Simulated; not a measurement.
A relaxed cell of B2Ru3C against its rivals

Atoms and cell were relaxed at zero pressure (26.6 % in volume from the start). The relaxed cell:

```yaml
crystal:
  lattice:
    - [2.73422, 4.73580, 0.00000]
    - [-2.73422, 4.73580, 0.00000]
    - [0.00000, 0.00000, 2.86142]
  atoms:
    - { symbol: Ru, position: [0.50000, 0.50000, 0.50000] }
    - { symbol: Ru, position: [0.50000, 0.00000, 0.50000] }
    - { symbol: Ru, position: [0.00000, 0.50000, 0.50000] }
    - { symbol: C, position: [0.00000, 0.00000, 0.00000] }
    - { symbol: B, position: [0.33333, 0.33333, 0.00000] }
    - { symbol: B, position: [0.66667, 0.66667, 0.00000] }
```

Space group P6/mmm (No. 191); conventional cell a = 5.468 Å, b = 5.468 Å, c = 2.861 Å, α = 90.00°, β = 90.00°, γ = 120.00°.

Method: PBE, PAW datasets, plane waves to 420 eV, 7×7×11 Γ-centred mesh, fermi-dirac occupations of width 0.100 eV. Spin: none; no U, no spin-orbit coupling.

**Question.** Where does it lie against the elements?

**Answer.** 1.236 eV an atom at 0 K against the elements' lowest computed crystals and the free molecules of gases, with no empirical correction.

**Question.** Does it lie on the convex hull?

**Answer.** Among the phases that we computed and relaxed alike, the lowest mixture with other formulas is 17 % C + 28 % Ru + 56 % B$_{3}$Ru$_{2}$ (shares of atoms). The cell lies 1419 meV an atom above it, so it would gain by splitting into them.

The start was: a known structure type with other elements put in, at an estimated volume. An invented cell need not be a known compound.

Caveats: differences under 20 meV an atom lie within the error of meshes and cutoff; no moments were allowed, so a magnetic state may lie lower; the relaxation keeps the start's symmetry, so a distorted cell may lie lower.

Time and hardware: the run behind this (6 atoms in its input) needed 50 s on 2 threads (processor not recorded). Command: `dft run input.yaml --threads 2 --pin off --max-ram 3584MiB --backend cpu --events-out ev --progress --plain --runs-dir out`. The program was a development build.
